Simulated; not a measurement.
# GdGa2 (AlB2 type): zero-pressure volume and bulk modulus with BLYP

One table from this session's results is given with a row withheld; the runs are named, their logs left out.

Program: an electronic-structure code. Level of theory: DFT BLYP with U = 6 eV on Gd 4f, scalar-relativistic, plane waves, PAW. These are calculated values, not measurements.

3 further runs of the same task are left out: 1 that didn't finish, 2 set aside as unsound or not needed.

### The system as given

The structure is hexagonal, space group P6/mmm (No. 191). Conventional cell: a = 4.218 Å, b = 4.218 Å, c = 4.146 Å, α = 90.00°, β = 90.00°, γ = 120.00°. Gd (site symmetry 6/mmm) has 12 Ga at 3.20 Å as nearest neighbours. Around Ga (site symmetry -6m2) lie 3 Ga at 2.44 Å.

Coordinates:

```
CELL_PARAMETERS angstrom
4.21841 0.00000 0.00000
-2.10920 3.65325 0.00000
0.00000 0.00000 4.14601
ATOMIC_POSITIONS crystal
Gd 0.00000 0.00000 0.00000
Ga 0.33333 0.66667 0.50000
Ga 0.66667 0.33333 0.50000
```

At PBE+U (U_eff = 6 eV on Gd 4f), an earlier run found 1.34 GPa for this cell of 21.298 Å³/atom (8×8×6 mesh), no gap, moments in the atoms' spheres Gd 7.15 μB.

Set-up of the first run:

File input.yaml:

```yaml
crystal:
  lattice:
    - [4.2184076714, 0.0, 0.0]
    - [-2.1092038357, 3.6532482069, 0.0]
    - [0.0, 0.0, 4.1460096669]
  atoms:
    - { symbol: Gd, position: [0.0, 0.0, 0.0], spin: 7.86 }
    - { symbol: Ga, position: [0.3333333333, 0.6666666667, 0.5] }
    - { symbol: Ga, position: [0.6666666667, 0.3333333333, 0.5] }
basis:
  ecutwfc: 420
  ecutrho_ratio: 4
kpoints:
  mp_grid: { grid: [8, 8, 6] }
hamiltonian:
  xc: blyp
  hubbard: { sites: [{ species: Gd, l: f, u_eff: 6.0 }] }
scf:
  occupations: { method: gaussian, width: 0.05 }
  lower_state_search: "off"
output:
  forces: true
  stress: true
  eigenvalues: true
  populations: true
magnetization:
  spin_polarized: true
relax:
  f_tol: 0.02
  max_steps: 40
  cell: { stress_tol: 0.2, fix: [volume] }
checkpoint:
  read: start.run
  write: ck
  compress: false
  write_wavefunctions: false
  write_every: 100000
```

start.run holds the state of a PBE+U run on this cell.

On the command line:

```console
dft run input.yaml --threads 4 --pin off --max-ram 6144MiB --backend cpu --events-out ev --progress --plain --runs-dir out
```

Steps of the session up to this table: At the given cell; Stepping to 22.004 Å³/atom; Stepping to 22.838 Å³/atom; Stepping to 22.822 Å³/atom; Volume × 0.98 of the new zero; Volume × 1.02 of the new zero; Volume × 0.96 of the new zero; Volume × 1.04 of the new zero.

One table of the session follows, with a row left open; its other results are not shown here.

It belongs to the step «Energy and pressure against volume». 

```
volume (Å³/atom)  energy (meV/atom)  pressure (GPa)
          21.909               7.61            2.76
          22.366                  ?               ?
          22.822               0.00            0.00
          23.278               1.72           -1.18
          23.735               6.61           -2.23
```

Q: Estimate the row for volume (Å³/atom) = 22.366 from the others.

Worked estimate for «energy (meV/atom)». A straight line through the neighbours (21.909, 7.61) and (22.822, 0.00) gives 7.61 + (0.00 − 7.61) × (22.366 − 21.909) / (22.822 − 21.909) = 3.80; a parabola fitted to 3 rows on both sides gives 1.96.

The run gave: energy (meV/atom): 1.83; pressure (GPa): 1.30. In «energy (meV/atom)» the line misses by +1.97 and the parabola by +0.13.

To keep in mind: Warnings in the runs' records: filled band counts differ across k points.

Wall times with 3 atoms in the input, where recorded: BLYP+U fixed-volume relaxation (8 runs), 9 to 13 s each; PBE+U fixed-volume relaxation, 14 s. They ran on 4 threads of Arm Neoverse V1. This isn't a like-for-like benchmark. The hosts were shared with other jobs. The program was a development build.
